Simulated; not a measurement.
Input

```yaml
crystal:
  lattice:
    - [2.70680758, 0.0, 0.0]
    - [-1.35340379, 2.3441641275, 0.0]
    - [0.0, 0.0, 10.0295113827]
  atoms:
    - { symbol: Zn, position: [1.0, 0.0, 1.0] }
    - { symbol: Zn, position: [1.0, 1.0, 0.5] }
    - { symbol: Zn, position: [0.3333333333, 0.6666666667, 0.25] }
    - { symbol: Zn, position: [0.6666666667, 0.3333333333, 0.75] }
hamiltonian:
  xc: pbesol
  pseudopotentials:
    kind: paw
    paw:
      Zn: "pseudopotentials/Zn.paw"
basis:
  ecutwfc: 420
  fft_grid_basis: typed
kpoints:
  mp_grid: { grid: [16, 16, 4], shift: [0, 0, 0] }
magnetization:
  spin_polarized: false
scf:
  occupations: { method: fermi_dirac, width: 0.1 }
  lower_state_search: "off"
output:
  stress: true
```

and its output:

```
Warning: the record states the generating functional pbe (its physics header spells it `PBE`), which answers neither for hamiltonian.xc's functional nor for the pbesol family's — results may be inconsistent (PPs are generated against a specific XC)
Engine: dft, x86_64-unknown-linux-gnu
Pseudopotentials: kind: paw
Pseudopotential: Zn, paw, valence charge 12, recommended cutoff 420 eV (normal) 
Functional definition: PBEsol
  exchange = pbesol_x
  correlation = pbesol_c
Crystal: 4 atoms, lattice volume = 63.639 Å³
Basis set: ecut = 420 eV, 1263 PW (Γ)
Bands: 28, of which v1, the nominal top of the filled ones, is band 24 counted from 1 (23 counted from 0)
Symmetry: 24 space group operations
Space group: P63/mmc (ITA 194), of the structure as read, at distance tolerance 4.0e-5 Å
k-points: 90 of 1024
Non-local potential: Zn, projectors of the file, l = 0: 2, l = 1: 2, l = 2: 3, l = 3: 1
PAW form: soft (Blöchl's): semilocal exchange-correlation on the pseudo side does not see the compensation charge
PAW frozen core: Zn, regenerated for the run's functional, and the local potential with it (the file was generated under x = pbe(κ = 0.804, μ = 0.2195149727645171), c = pbe(β = 0.06672455060314922))
PAW one-centre angular grid: Zn, 590 points (default); XC on 64 Gauss nodes
Initial density: superposition of atomic densities (neutral atoms: chi_scale 0, normalization atom), corrected by the library's trained network
Initial wavefunctions: pseudopotential atomic-orbital guess
Functional: x = pbesol(κ = 0.804, μ = 0.12345679012345678), c = pbesol(β = 0.046)
SCF iter   1: F=—  HF=-13123.434491 eV  |F-HF|=—  |Δ(HF+E_count)|=         —  Δρ=4.10e-3  dr2=6.18e-3  ethr=1.77e-3  ⟨swp⟩=5.6  Hψ=10251  notcnv=0
SCF iter   2: F=—  HF=-13123.432301 eV  |F-HF|=—  |Δ(HF+E_count)|=   2.19e-3  Δρ=6.81e-4  dr2=3.39e-4  ethr=1.29e-5  ⟨swp⟩=2.0  Hψ=5261  notcnv=0
SCF iter   3: F=—  HF=-13123.431954 eV  |F-HF|=—  |Δ(HF+E_count)|=   3.47e-4  Δρ=5.29e-4  dr2=1.54e-4  ethr=7.07e-7  ⟨swp⟩=2.0  Hψ=4656  notcnv=0
SCF iter   4: F=—  HF=-13123.431954 eV  |F-HF|=—  |Δ(HF+E_count)|=   2.01e-7  Δρ=3.89e-4  dr2=1.65e-4  ethr=3.21e-7  ⟨swp⟩=2.0  Hψ=4673  notcnv=0
SCF iter   5: F=—  HF=-13123.431906 eV  |F-HF|=—  |Δ(HF+E_count)|=   4.85e-5  Δρ=7.01e-5  dr2=1.71e-6  ethr=3.21e-7  ⟨swp⟩=2.2  Hψ=4290  notcnv=0
SCF iter   6: F=—  HF=-13123.431908 eV  |F-HF|=—  |Δ(HF+E_count)|=   1.93e-6  Δρ=3.30e-5  dr2=2.88e-7  ethr=3.56e-9  ⟨swp⟩=2.0  Hψ=4594  notcnv=0
SCF iter   7: F=-13123.431908 eV  HF=-13123.431908 eV  |F-HF|=1.87e-8  |Δ(HF+E_count)|=   5.48e-7  Δρ=7.92e-6  dr2=2.35e-8  ethr=2.08e-10  ⟨swp⟩=5.0  Hψ=11010  notcnv=0
SCF 1 converged in 7 iterations: F = -13123.431908 eV  dr2 = 2.35e-8
SCF converged after 7 iterations
Free energy (F): -13123.431908 eV
Harris-Foulkes:  -13123.431908 eV  (|F-HF|=1.87e-8)
Internal energy: -13123.405598 eV  (E = F + TS)
E sigma→0 (E₀):  -13123.418753 eV
Entropy (-TS):   -0.026311 eV (-6.578 meV/atom)
Fermi energy:    10.204155 eV
--- Per-component energies (eV) ---
  E_band       = 161.320314
  E_kinetic    = 522.597789
  E_local      = -6270.260637  (includes V_loc(G=0)·N_el)
  E_nonlocal   = 2448.779209
  E_hartree    = 2618.987881
  E_xc         = -543.390035
  E_vxc        = -210.700379  (∫ρ·V_xc dr)
  E_paw        = -7153.053959  (= ΣΔE_a)
  E_vpaw       = -1567.085161  (= ΣTr[D̂ρ^β])
  E_aug_tail   = -0.001465  (compensation charges beyond the density's cutoff)
  E_ewald      = -4750.253801
  E_core_change = 3.189420  (= ΣΔE_core)
  E_smearing   = -0.026311  (= −TS)
  E_closure    = -0.000000  (closes the sum)
  Σ components = -13123.431908   (vs F -13123.431908, Δ=0.00e0)
--- Stress (GPa, compression-positive) ---
       -8.138514      -0.000000       0.000000
       -0.000000      -8.138514       0.000000
        0.000000       0.000000      -6.446125
  P = ⅓ Tr σ = -7.5744 GPa (-75.744 kbar)
```

Launched by

```sh
dft run input.yaml --threads 2 --pin off --max-ram 5120MiB --backend cpu --events-out ev --progress --plain --runs-dir out
```

On 2 threads of AMD EPYC 9R45 (Zen 5) (shared host) this took about 1.9 s of wall time and 3.4 s of CPU time.
